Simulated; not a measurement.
# Structure relaxation of Cs2S3

All numbers below come from DFT PBE, scalar-relativistic, plane waves, PAW. Cutoff 420 eV, Γ-centred k mesh, Gaussian smearing, no spin polarisation in the final step.

The start puts Cs2S3 on the sites of a reported Mg3P2 cell (Pn-3m, No. 224), with Cs in place of P, S in place of Mg, at a guessed volume.

```
CELL_PARAMETERS angstrom
7.15847 0.00000 0.00000
0.00000 7.15847 0.00000
0.00000 0.00000 7.15847
ATOMIC_POSITIONS crystal
Cs 0.25000 0.25000 0.25000
Cs 0.25000 0.75000 0.75000
Cs 0.75000 0.75000 0.25000
Cs 0.75000 0.25000 0.75000
S 0.00000 0.50000 0.50000
S 0.00000 0.50000 0.00000
S 0.50000 0.00000 0.50000
S 0.00000 0.00000 0.50000
S 0.50000 0.00000 0.00000
S 0.50000 0.50000 0.00000
```

Cell and atoms relax at zero pressure; the relaxation can't lower the symmetry of the start. After a coarse first stage the cell is made exact in the group found at 0.06 Å.

Formation energies are uncorrected and refer to the elements' standard structures at the same level.

Q: Which crystal results?

A: It keeps Pn-3m (No. 224). Conventional cell: a = 7.779 Å. Cs has 6 S at 3.37 Å; around S lie 4 Cs at 3.37 Å and 4 S at 3.89 Å.

```xyz
10
Lattice="7.7788 0.0000 0.0000 0.0000 7.7788 0.0000 0.0000 0.0000 7.7788" Properties=species:S:1:pos:R:3 pbc="T T T"
Cs    1.9447    1.9447    1.9447
Cs    1.9447    5.8341    5.8341
Cs    5.8341    5.8341    1.9447
Cs    5.8341    1.9447    5.8341
S     0.0000    3.8894    3.8894
S     0.0000    3.8894    0.0000
S     3.8894    0.0000    3.8894
S     0.0000    0.0000    3.8894
S     3.8894    0.0000    0.0000
S     3.8894    3.8894    0.0000
```

Q: What are its volume, energy, density and gap?

A: The volume per atom is 47.07 Å³ and the density is 2.55 g/cm³. The energy over the elements is 0.27 eV/atom and the gap on the 6×6×6 mesh is 0 eV (a metal).

The final run used a 6×6×6 mesh on its 10-atom cell and 0.10 eV smearing. For metals, differences of a few meV/atom aren't resolved. A structure relaxed within its symmetry needn't be a true minimum. The steps took about 3 core-minutes in all.

Hardware used for the timed run behind this: 10 threads of Intel Xeon Platinum 8259CL (Skylake/Cascade Lake). The host was shared with other jobs. The program was a development build.
